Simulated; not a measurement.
**A sheet of SnPb under strain**

A free-standing layer, 2 atoms in a cell of 4.774 × 4.774 Å at 120° (honeycomb type), 0.91 Å between its outer nuclei, built from a prototype, its stability not tested in these runs. The program: PBE+D3(BJ), PAW, 420 eV, 12×12×1 mesh. It is strained by x per cent equally along both axes, atoms relaxed; y is the tensile stress along x per length. The small cell can't ripple, as a free sheet would under compression.

| x (%) | y (N/m) | vacuum level over E_F (eV) |
| --- | --- | --- |
| -4.0 | -1.17 | 4.00 |
| -2.0 | ? | ? |
| 0.0 | 0.00 | 4.25 |
| 2.0 | 0.61 | 4.28 |
| 4.0 | 1.13 | 4.27 |
| 7.0 | 1.69 | 4.25 |

Question: Fit y = c1 x + c2 x² to the other rows, give the stiffness, and predict the missing row.

Answer: Least squares on the rows shown. y = 0.2821 x − 0.004913 x². The stiffness C11 + C12 is 100 c1 = 28 N/m, and the parabola would peak at x = 29 %, far outside the rows, so that is no strength. With a term in x³ added, the coefficient of x becomes 0.3074, 9 % more, which shows how far this figure hangs on the form. At x = -2.0 the fit asked for gives -0.58 N/m. The run gave -0.61 N/m, so the fit is 0.03 N/m too high, within the rms miss on the fitted rows (0.06 N/m).

In the withheld run the vacuum level lies 4.12 eV over E_F. Spin–orbit coupling is left out, which can shift energies with elements as heavy as these.

Wall-clock times with 2 atoms in the input, where recorded: PBE+D3(BJ) relaxation (5 runs), 38 to 55 s each; PBE+D3(BJ) cell relaxation, 1.8 min. They ran on one thread (processor not recorded). The times give a sense of scale, and aren't a controlled comparison. The program was a development build.
